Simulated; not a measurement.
## Ca on Y(0001): change of the work function

Wanted: Δφ(θ) for Ca/Y(0001), starting from the hcp site.

Calculated with an electronic-structure code; plane-wave DFT, PBE, built-in PAW, in the first sound run; inputs show where later runs differ.

## Step 1: The structure

The cell holds 4 atoms: 4 Y. Cell: a = 3.650 Å, b = 3.650 Å, c = 26.601 Å, α = 90.0°, β = 90.0°, γ = 60.0°. Vacuum lies along c.

As a file:

```
Y
1.0
     3.65000    0.00000    0.00000
     1.82500    3.16099    0.00000
     0.00000    0.00000   26.60122
Y
4
Direct
  0.66667 0.66667 0.33833
  0.00000 0.00000 0.44611
  0.66667 0.66667 0.55389
  0.00000 0.00000 0.66167
```

## Step 2: The clean slab

The bare slab comes first, as the zero from which every change is counted. The two lowest layers are held at bulk places and the upper ones relax. The dipole correction removes the false field that a one-sided slab makes across the periodic vacuum, so each face gets a flat vacuum level of its own.

Contents of input.yaml:

```yaml
crystal:
  lattice:
    - [3.65, 0.0, 0.0]
    - [1.825, 3.1609927238, 0.0]
    - [0.0, 0.0, 26.601225]
  atoms:
    - { symbol: "Y", position: [0.6666666667, 0.6666666667, 0.3383302837] }
    - { symbol: "Y", position: [0.0, 0.0, 0.4461100946] }
    - { symbol: "Y", position: [0.6666666667, 0.6666666667, 0.5538899054] }
    - { symbol: "Y", position: [0.0, 0.0, 0.6616697163] }
kpoints:
  mp_grid: { grid: [10, 10, 1] }
hamiltonian:
  xc: pbe
scf:
  occupations: { method: fermi_dirac, width: 0.1 }
  convergence: { dr2_threshold: 1.0e-08 }
efield:
  axis: 3
  dipole_correction: true
  ramp_position: 0.97
  ramp_width: 0.06
relax:
  f_tol: 0.02
  max_steps: 60
  constraints: [{ sites: [0, 1] }]
output:
  write_potential: true
  write_density: true
  volumetric_format: npy
```

Run with:

```console
$ dft run input.yaml --threads 8 --pin off --max-ram 12288MiB --backend cpu --events-out ev --progress --plain --runs-dir out
```

Numbers of over 12 decimals in the logs are rounded to 6 here.

The log of the run:

```text
Engine: dft, aarch64-unknown-linux-gnu
Pseudopotentials: kind: paw
Pseudopotential: Y, paw, valence charge 11, recommended cutoff 420 eV (normal), Y.paw
Functional definition: PBE
  parameter kappa = 0.804
  parameter beta = 0.066725
  exchange = pbe_x(kappa = kappa, mu = beta*pi^2/3)
  correlation = pbe_c(beta = beta)
Crystal: 4 atoms, lattice volume = 306.915 Å³
Basis set: ecut = 420 eV, 5921 PW (Γ), exchange–correlation on 50×50×360 points (8 copies of the dense FFT grid, shifted against one another)
Bands: 27, of which v1, the nominal top of the filled ones, is band 22 counted from 1 (21 counted from 0)
Symmetry: 6 space group operations
k-points: 14 of 100 (time reversal used)
Non-local potential: Y, projectors of the file, l = 0: 3, l = 1: 2, l = 2: 2, l = 3: 1
PAW form: soft (Blöchl's): semilocal exchange-correlation on the pseudo side does not see the compensation charge
PAW one-centre angular grid: Y, 590 points (default); XC on 64 Gauss nodes
Initial density: superposition of atomic densities (neutral atoms: chi_scale 0, normalization atom), corrected by the library's trained network
Initial wavefunctions: pseudopotential atomic-orbital guess
Functional: x = pbe(κ = 0.804, μ = 0.219515), c = pbe(β = 0.066725)
SCF iter   1: F=—  HF=-15393.384265 eV  |F-HF|=—  |Δ(HF+E_count)|=         —  Δρ=2.98e-3  dr2=7.12e-1  ethr=1.77e-3  p=0.000 e·Å  D=9.23e-15 V/Å  ΔV_dip=-0.00 eV  dr2_dipole=7.75e-7  V_vac-E_F(+/−)=2.98/2.98 eV  ⟨swp⟩=6.6  Hψ=3612  notcnv=0
efield: sawtooth ramp at fractional position 0.9700 (set: `efield.ramp_position`, or a place that a band, a saddle search or an elastic batch's reference lends), width 0.0600; the density the first Hamiltonian is built on has a dipole p = 0.000 e·Å; the dipole correction subtracts the counter field D = 9.23e-15 V/Å, which shifts the + side's vacuum level by -0.00 eV against the − side's; the planar-averaged density in the ramp window peaks in size at 3.3e-5 e/Å³
automatic band count: the SCF goes on with 32 bands, as 27 were too few: the levels above may hold too much charge
preconditioner: auto → LDOS  [metal: Δε(μ)=0.009 eV  Ē_g=2.540 eV  σ=0.100 eV  W_gap=0.02  n_scr=16 (ndim 8)  ℏωp=7.3 eV  f_vac=0.494  D(μ)=10.18/eV (n_scr^D=98)  β→1.0]
SCF iter   2: F=—  HF=-15393.367587 eV  |F-HF|=—  |Δ(HF+E_count)|=   1.67e-2  Δρ=9.48e-4  dr2=5.17e-3  ethr=1.62e-3  p=-0.000 e·Å  D=-6.67e-6 V/Å  ΔV_dip=0.00 eV  dr2_dipole=1.36e-9  V_vac-E_F(+/−)=3.25/3.25 eV  ⟨swp⟩=1.0  Hψ=560  notcnv=0
SCF iter   3: F=—  HF=-15393.367832 eV  |F-HF|=—  |Δ(HF+E_count)|=   2.44e-4  Δρ=5.43e-4  dr2=7.48e-3  ethr=1.18e-5  p=-0.000 e·Å  D=-2.65e-6 V/Å  ΔV_dip=0.00 eV  dr2_dipole=2.03e-7  V_vac-E_F(+/−)=3.30/3.30 eV  ⟨swp⟩=2.0  Hψ=712  notcnv=0
SCF iter   4: F=—  HF=-15393.367513 eV  |F-HF|=—  |Δ(HF+E_count)|=   3.19e-4  Δρ=1.92e-4  dr2=3.24e-4  ethr=1.18e-5  p=-0.000 e·Å  D=-5.50e-6 V/Å  ΔV_dip=0.00 eV  dr2_dipole=4.92e-7  V_vac-E_F(+/−)=3.34/3.34 eV  ⟨swp⟩=2.6  Hψ=662  notcnv=0
SCF iter   5: F=—  HF=-15393.367471 eV  |F-HF|=—  |Δ(HF+E_count)|=   4.14e-5  Δρ=4.24e-5  dr2=2.10e-5  ethr=7.37e-7  p=-0.000 e·Å  D=-1.03e-6 V/Å  ΔV_dip=0.00 eV  dr2_dipole=1.01e-10  V_vac-E_F(+/−)=3.36/3.36 eV  ⟨swp⟩=2.0  Hψ=677  notcnv=0
SCF iter   6: F=—  HF=-15393.367484 eV  |F-HF|=—  |Δ(HF+E_count)|=   1.27e-5  Δρ=2.78e-5  dr2=5.43e-6  ethr=4.78e-8  p=-0.000 e·Å  D=-1.07e-6 V/Å  ΔV_dip=0.00 eV  dr2_dipole=1.84e-9  V_vac-E_F(+/−)=3.37/3.37 eV  ⟨swp⟩=2.0  Hψ=631  notcnv=0
SCF iter   7: F=—  HF=-15393.367539 eV  |F-HF|=—  |Δ(HF+E_count)|=   5.47e-5  Δρ=8.77e-6  dr2=1.42e-6  ethr=1.23e-8  p=-0.000 e·Å  D=-2.81e-7 V/Å  ΔV_dip=0.00 eV  dr2_dipole=1.11e-9  V_vac-E_F(+/−)=3.37/3.37 eV  ⟨swp⟩=2.0  Hψ=626  notcnv=0
SCF iter   8: F=—  HF=-15393.367539 eV  |F-HF|=—  |Δ(HF+E_count)|=   1.54e-7  Δρ=2.86e-6  dr2=5.09e-8  ethr=3.24e-9  p=-0.000 e·Å  D=-2.39e-7 V/Å  ΔV_dip=0.00 eV  dr2_dipole=4.30e-11  V_vac-E_F(+/−)=3.37/3.37 eV  ⟨swp⟩=1.7  Hψ=461  notcnv=0
SCF iter   9: F=-15393.367539 eV  HF=-15393.367539 eV  |F-HF|=2.94e-9  |Δ(HF+E_count)|=   1.01e-8  Δρ=9.02e-7  dr2=8.97e-9  ethr=2.27e-11  p=-0.000 e·Å  D=-1.23e-7 V/Å  ΔV_dip=0.00 eV  dr2_dipole=6.86e-13  V_vac-E_F(+/−)=3.37/3.37 eV  ⟨swp⟩=8.7  Hψ=2663  notcnv=0
SCF 1 converged in 9 iterations: F = -15393.367539 eV  dr2 = 8.97e-9
  greatest PAW one-centre occupation: 0.994 electrons in one spin orbital (limit 2), on the Y atom at site 3 (counted from 0), in its partial waves of l = 0
relax step   1: F+E_penalty+E_count = -15393.36753878 eV  Δ(F+E_penalty+E_count) = +0.000e0 eV  max|allowed force component| = 2.102e-1 eV/Å  Δτ_max = 0.0000 Å  (9 SCF iters, accepted)
Bands: 32, of which v1, the nominal top of the filled ones, is band 22 counted from 1 (21 counted from 0)
Initial density: handed on by an earlier stage of this run
Initial wavefunctions: those handed on with the density
iter 1 solved again at ethr=8.49e-4 eV; its pass at ethr=3.10e-3 eV (dr2=3.74e-1 eV) is discarded
SCF iter   1: F=—  HF=-15393.393571 eV  |F-HF|=—  |Δ(HF+E_count)|=         —  Δρ=2.71e-3  dr2=4.38e-1  ethr=8.49e-4  p=-0.000 e·Å  D=-1.23e-7 V/Å  ΔV_dip=0.00 eV  dr2_dipole=8.11e-2  V_vac-E_F(+/−)=3.39/3.39 eV  ⟨swp⟩=1.0  Hψ=1426  notcnv=0
efield: sawtooth ramp at fractional position 0.9700 (set: `efield.ramp_position`, or a place that a band, a saddle search or an elastic batch's reference lends), width 0.0600; the density the first Hamiltonian is built on has a dipole p = -0.000 e·Å; the dipole correction subtracts the counter field D = -1.23e-7 V/Å, which shifts the + side's vacuum level by +0.00 eV against the − side's; the planar-averaged density in the ramp window peaks in size at 4.8e-7 e/Å³
eigensolver tolerance schedule calibrated: the retry pair's looser diagonalisation under-reported the residual by θ = 0.15 (0.26/decade); ethr = c·dr2/N_el runs at the constant in force after the calibration composes with the one it found (an armed cap, an earlier calibration), c = 1.5e-2
preconditioner: auto → LDOS  [metal: Δε(μ)=0.016 eV  Ē_g=2.573 eV  σ=0.100 eV  W_gap=0.04  n_scr=16 (ndim 8)  ℏωp=7.3 eV  f_vac=0.496  D(μ)=9.12/eV (n_scr^D=84)  β→1.0]
SCF iter   2: F=—  HF=-15393.378723 eV  |F-HF|=—  |Δ(HF+E_count)|=   1.48e-2  Δρ=1.19e-3  dr2=2.33e-2  ethr=1.45e-4  p=0.003 e·Å  D=1.68e-3 V/Å  ΔV_dip=-0.04 eV  dr2_dipole=8.59e-4  V_vac-E_F(+/−)=3.32/3.36 eV  ⟨swp⟩=2.0  Hψ=642  notcnv=0
SCF iter   3: F=—  HF=-15393.377120 eV  |F-HF|=—  |Δ(HF+E_count)|=   1.60e-3  Δρ=4.93e-4  dr2=5.36e-3  ethr=7.73e-6  p=0.001 e·Å  D=6.61e-4 V/Å  ΔV_dip=-0.02 eV  dr2_dipole=1.82e-4  V_vac-E_F(+/−)=3.35/3.37 eV  ⟨swp⟩=2.0  Hψ=740  notcnv=0
SCF iter   4: F=—  HF=-15393.376765 eV  |F-HF|=—  |Δ(HF+E_count)|=   3.56e-4  Δρ=1.60e-4  dr2=5.08e-4  ethr=1.78e-6  p=0.001 e·Å  D=6.94e-4 V/Å  ΔV_dip=-0.02 eV  dr2_dipole=3.07e-5  V_vac-E_F(+/−)=3.35/3.36 eV  ⟨swp⟩=2.0  Hψ=692  notcnv=0
SCF iter   5: F=—  HF=-15393.376765 eV  |F-HF|=—  |Δ(HF+E_count)|=   7.43e-7  Δρ=6.01e-5  dr2=3.58e-5  ethr=1.69e-7  p=0.001 e·Å  D=6.48e-4 V/Å  ΔV_dip=-0.02 eV  dr2_dipole=5.96e-7  V_vac-E_F(+/−)=3.35/3.36 eV  ⟨swp⟩=2.6  Hψ=647  notcnv=0
SCF iter   6: F=—  HF=-15393.376823 eV  |F-HF|=—  |Δ(HF+E_count)|=   5.77e-5  Δρ=1.86e-5  dr2=4.09e-6  ethr=1.19e-8  p=0.001 e·Å  D=5.54e-4 V/Å  ΔV_dip=-0.01 eV  dr2_dipole=7.19e-7  V_vac-E_F(+/−)=3.35/3.37 eV  ⟨swp⟩=2.0  Hψ=728  notcnv=0
SCF iter   7: F=—  HF=-15393.376823 eV  |F-HF|=—  |Δ(HF+E_count)|=   2.72e-7  Δρ=5.20e-6  dr2=1.95e-7  ethr=1.36e-9  p=0.001 e·Å  D=5.31e-4 V/Å  ΔV_dip=-0.01 eV  dr2_dipole=5.57e-9  V_vac-E_F(+/−)=3.35/3.37 eV  ⟨swp⟩=2.0  Hψ=737  notcnv=0
SCF iter   8: F=—  HF=-15393.376823 eV  |F-HF|=—  |Δ(HF+E_count)|=   1.42e-7  Δρ=1.57e-6  dr2=5.64e-8  ethr=6.48e-11  p=0.001 e·Å  D=5.05e-4 V/Å  ΔV_dip=-0.01 eV  dr2_dipole=1.92e-8  V_vac-E_F(+/−)=3.35/3.37 eV  ⟨swp⟩=2.3  Hψ=763  notcnv=0
SCF iter   9: F=-15393.376823 eV  HF=-15393.376823 eV  |F-HF|=6.37e-11  |Δ(HF+E_count)|=   1.02e-8  Δρ=5.66e-7  dr2=3.05e-9  ethr=3.32e-12  p=0.001 e·Å  D=4.96e-4 V/Å  ΔV_dip=-0.01 eV  dr2_dipole=4.55e-11  V_vac-E_F(+/−)=3.35/3.37 eV  ⟨swp⟩=6.8  Hψ=2714  notcnv=0
SCF 2 converged in 9 iterations: F = -15393.376823 eV  dr2 = 3.05e-9
relax step   2: F+E_penalty+E_count = -15393.37682281 eV  Δ(F+E_penalty+E_count) = -9.284e-3 eV  max|allowed force component| = 5.343e-3 eV/Å  Δτ_max = 0.0695 Å  (9 SCF iters, accepted)
NSCF: frozen V_eff on 14 k-points
the band table was solved once a step of the walk had ended and its energy, with any forces and stress, was formed, with the checks that follow a solve (2155 applications of the Hamiltonian). They found nothing against the state; the energy, forces and stress were not computed again (output.eigenvalues in the input reference)
WARN: The output density's exchange-correlation potential varies sharply where the density is thin. Do not read a vacuum level from v_tot or v_xc, or from such a field of the output density. On a cell that repeats whose density bears no net charge and no dipole along the vacuum's axis use v_es (v_loc + v_h of the components); under efield.dipole_correction with no amplitude use v_es + v_field, which holds any externa [...]
SCF converged after 9 iterations
Free energy (F): -15393.376823 eV
Harris-Foulkes:  -15393.376823 eV  (|F-HF|=6.37e-11)
Internal energy: -15393.074325 eV  (E = F + TS)
E sigma→0 (E₀):  -15393.225574 eV
Entropy (-TS):   -0.302497 eV (-75.624 meV/atom)
Fermi energy:    2.220343 eV
Dipole field:    D = 0.000503 V/Å  (p = 0.000853 e·Å, saw-weighted, corrected)
Work function:   Φ+ = 3.3525 eV   Φ− = 3.3658 eV
Levels:          The Fermi level and band energies are counted from a zero that moves with the ramp; work functions are not
--- Per-component energies (eV) ---
  E_band       = -806.014319
  E_kinetic    = 1215.114002
  E_local      = -25169.821777  (includes V_loc(G=0)·N_el)
  E_nonlocal   = 200.838766
  E_hartree    = 11975.948735
  E_xc         = -689.379353
  E_vxc        = -790.958861  (∫ρ·V_xc dr)
  E_paw        = -11301.410498  (= ΣΔE_a)
  E_vpaw       = -213.082308  (= ΣTr[D̂ρ^β])
  E_aug_tail   = 0.000013  (compensation charges beyond the density's cutoff)
  E_efield     = 0.000000  (sawtooth field / dipole correction)
  E_vefield    = 0.000238  (∫n·V_field dr)
  E_ewald      = 8375.635787
  E_smearing   = -0.302497  (= −TS)
  E_closure    = 0.000000  (closes the sum)
  Σ components = -15393.376823   (vs F -15393.376823, Δ=0.00e0)
--- Forces (eV/Å), atoms counted from 1 ---
  atom   1  Y     -0.00000000     0.00000000     0.17994748
  atom   2  Y      0.00000000    -0.00000000    -0.17565073
  atom   3  Y      0.00000000     0.00000000    -0.00534251
  atom   4  Y     -0.00000000    -0.00000000     0.00102682
  max |Σ_I F_I| component: 1.89e-5 eV/Å
--- Band table (eV; the first three rows and the last of 14) ---
  k-point 0: bands = [... 18 lower, -0.6463, 0.1583, 2.3809, 2.4145, 2.9751, 3.3971, 3.7536, 3.7536, ... 6 higher]
  k-point 1: bands = [... 18 lower, -0.4519, 0.3551, 2.3764, 2.4471, 2.7886, 3.3167, 3.5070, 3.5180, ... 6 higher]
  k-point 2: bands = [... 18 lower, 0.0620, 0.8584, 2.2449, 2.3730, 2.4641, 2.9252, 2.9951, 3.3162, ... 6 higher]
  k-point 13: bands = [... 18 lower, 1.5483, 1.8114, 1.8550, 2.0620, 2.2538, 2.5348, 2.6399, 2.7879, ... 6 higher]
--- Relaxed structure (2 steps of the walk, 2 accepted, 0 SCFs on fresh bases) ---
  F+E_penalty+E_count = -15393.37682281 eV   max|allowed force component| = 5.343e-3 eV/Å
  atoms:
    - { symbol: Y, position: [0.666667, 0.666667, 0.3383302837] }
    - { symbol: Y, position: [0.0, 0.0, 0.4461100946] }
    - { symbol: Y, position: [0.666667, 0.666667, 0.554887] }
    - { symbol: Y, position: [0, 0, 0.659056] }
```

It took 16 s on 8 threads of Arm Neoverse N1, shared host; peak memory 0.76 GiB.

Relaxation path:

```
step  energy less that of the first step (eV)  largest force component (eV/Å)
   1                                   0.0000                          0.2102
   2                                  -0.0093                          0.0053
```

Forces are held to the 6 operations that the run works with; a distortion that breaks them can't arise in this run.

The atoms that moved most (Å):

```
atom     dx     dy      dz  length
  Y4  0.000  0.000  -0.070   0.070
  Y3  0.000  0.000   0.027   0.027
```

Final coordinates:

```xyz
4
Lattice="3.6500 0.0000 0.0000 1.8250 3.1610 0.0000 0.0000 0.0000 26.6012" Properties=species:S:1:pos:R:3
Y     3.6500    2.1073    9.0000
Y     0.0000    0.0000   11.8671
Y     3.6500    2.1073   14.7607
Y     0.0000    0.0000   17.5317
```

Numbers from this step:

- energy at zero smearing: -15393.2256 eV
- work function, upper face: 3.352 eV
- dipole along the normal: 8.53e-4 e·Å

Running mean over 2.867 Å of the planar mean; the ramp of the sawtooth is left out. The electron's electrostatic potential energy less the Fermi level by z:

z (Å), electron's electrostatic potential energy less the Fermi level (eV) and a bar from the least value:
```
      3.5       3.36 ##############################
      4.0       3.36 ##############################
      4.5       3.35 ##############################
      5.0       3.32 ##############################
      5.5       3.23 ##############################
      6.0       3.02 #############################
      6.5       2.49 ###########################
      7.0       1.14 #######################
      7.5      -1.41 ###############
      8.0      -4.09 ######
      8.5      -5.53 #
      9.0      -5.84 
      9.5      -5.73 #
     10.0      -5.57 #
     10.5      -5.48 ##
     11.0      -5.44 ##
     11.5      -5.46 ##
     12.0      -5.48 ##
     12.5      -5.47 ##
     13.0      -5.41 ##
     13.5      -5.39 ##
     14.0      -5.42 ##
     14.5      -5.45 ##
     15.0      -5.50 ##
     15.5      -5.70 #
     16.0      -5.94 
     16.5      -5.97 
     17.0      -5.87 
     17.5      -5.85 
     18.0      -5.57 #
     18.5      -4.21 ######
     19.0      -1.60 ##############
     19.5       1.01 ######################
     20.0       2.42 ###########################
     20.5       2.98 #############################
     21.0       3.21 ##############################
     21.5       3.30 ##############################
     22.0       3.33 ##############################
     22.5       3.35 ##############################
     23.0       3.35 ##############################
```

The relaxation took 2 steps and lowered the energy by 0.0093 eV; the largest force on the free atoms ends at 0.0053 eV/Å.

The work function of the upper face is 3.35 eV.

(Part 1 of 6 ends here.)

[Logs are printed without paths, hosts, clocks, repeated set-up lines and the standing remarks that a program may print on its own settings, such as how far it seeks lower states.]

[Hosts, paths, dates, database ids (printed as entryN), source tags and the programs' standing remarks are cut or masked in the printed files.]

[Maps of the electrostatic potential energy from the program leave out the sawtooth potential of an applied field or a dipole correction, so their vacuum need not be flat; planar profiles and work functions include it.]
